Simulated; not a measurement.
Relaxed sheet of SrBrCl (a trial structure of the 1T type):

```xyz
3
Lattice="4.4590 0.0000 0.0000 -2.2295 3.8616 0.0000 0.0000 0.0000 32.0000" Properties=species:S:1:pos:R:3 pbc="T T F"
Sr    0.0000    0.0000   16.0864
Cl    0.0000    2.5744   17.4603
Br    2.2295    1.2872   14.4533
```

All numbers below come from DFT PBE+D3(BJ), scalar-relativistic, plane waves, PAW. Cutoff 420 eV; k points 6×6×1 on the computed 3-atom cell (Γ-centred); Gaussian smearing, width 0.02 eV; no spin polarisation. No periodic images along c.

Atoms relax at each strain; stress is positive in compression. Unstrained: gap 5.37 eV, thickness 3.007 Å.

**Question.** Which strain in the plane gives ΔE (meV/cell) = 4.5, σxx (N/m) = 0.41, σyy (N/m) = 0.09?

**Answer.** Strain along x (y held) of -2 %. Stress that grows in proportion gives ΔE = ½σεA, with A = 17.22 Å² unstrained, so ε is about -2.0 %; positive stress means squeezing. The gap is then 5.37 eV.

Wall time of the runs with 3 atoms in the input, where recorded: PBE+D3(BJ) cell relaxation, 28 s; PBE+D3(BJ) relaxation (3 runs), 37 to 45 s each. They ran on one thread (processor not recorded). Each time covers all that its run computed. The program was a development build.
